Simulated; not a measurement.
# AlPO4: the cost of one run

Computed with an electronic-structure code (DFT r2SCAN, scalar-relativistic, plane waves, PAW, unless a step's input says otherwise).

1 further run of the same task is left out (set aside as unsound or not needed).

## (1) The structure to begin with

Symmetry: C222_1, No. 20, orthorhombic system. The conventional cell has a = 7.082 Å, b = 7.084 Å, c = 6.999 Å, α = 90.00°, β = 90.00°, γ = 90.00°. Around Al (site symmetry 2) lie 4 O at 1.75 to 1.79 Å. Around P (site symmetry 2) lie 4 O at 1.43 to 1.52 Å. Around O (site symmetry 1) lie 1 P at 1.43 Å and 1 Al at 1.75 Å. Around O (site symmetry 1) lie 1 P at 1.52 Å and 1 Al at 1.79 Å.

As a file:

```
CELL_PARAMETERS angstrom
3.54115 -3.54215 0.00000
3.54115 3.54215 0.00000
0.00000 0.00000 6.99890
ATOMIC_POSITIONS crystal
Al 0.19400 0.19400 0.50000
Al 0.80600 0.80600 0.00000
P 0.70500 0.29500 0.75000
P 0.29500 0.70500 0.25000
O 0.87100 0.24500 0.58700
O 0.12900 0.75500 0.08700
O 0.75500 0.12900 0.91300
O 0.24500 0.87100 0.41300
O 0.73200 0.58800 0.80400
O 0.26800 0.41200 0.30400
O 0.41200 0.26800 0.69600
O 0.58800 0.73200 0.19600
```

The structure comes from the Crystallography Open Database.

## (2) A change within the space group

What differs from the listed cell: strain xx, yy, zz, yz, xz, xy = -4.9, +5.4, +2.8, +0.0, +0.0, +0.0 %; atoms moved by 0.25 Å root mean square, at most 0.47 Å.

Input file input.yaml:

```yaml
crystal:
  lattice:
    - [3.3674565925, -3.7338157365, 0.0]
    - [3.3674565925, 3.7338157365, 0.0]
    - [0.0, 0.0, 7.193329442]
  atoms:
    - { symbol: Al, position: [0.2605177079, 0.2605177079, 0.5] }
    - { symbol: Al, position: [0.7394822921, 0.7394822921, 0.0] }
    - { symbol: P, position: [0.7288011311, 0.2711988689, 0.75] }
    - { symbol: P, position: [0.2711988689, 0.7288011311, 0.25] }
    - { symbol: O, position: [0.8555580099, 0.2476221205, 0.5826624369] }
    - { symbol: O, position: [0.1444419901, 0.7523778795, 0.0826624369] }
    - { symbol: O, position: [0.7523778795, 0.1444419901, 0.9173375631] }
    - { symbol: O, position: [0.2476221205, 0.8555580099, 0.4173375631] }
    - { symbol: O, position: [0.7319655429, 0.6282070231, 0.7866850471] }
    - { symbol: O, position: [0.2680344571, 0.3717929769, 0.2866850471] }
    - { symbol: O, position: [0.3717929769, 0.2680344571, 0.7133149529] }
    - { symbol: O, position: [0.6282070231, 0.7319655429, 0.2133149529] }
basis:
  ecutwfc: 500
kpoints:
  mp_grid: { grid: [6, 6, 4] }
hamiltonian:
  xc: r2scan
scf:
  occupations: { method: gaussian, width: 0.02 }
output:
  forces: true
  stress: true
  eigenvalues: true
```

The run is started by

```bash
$ dft run input.yaml --threads 2 --pin off --max-ram 3584MiB --backend cpu --events-out ev --progress --plain --runs-dir out
```

**Question.** How long does this run take on 2 threads of Intel Xeon Platinum 8259CL at 2.50GHz (Skylake/Cascade Lake), shared host, and how much memory does it need?

About 33 s, with a peak of 0.95 GiB.
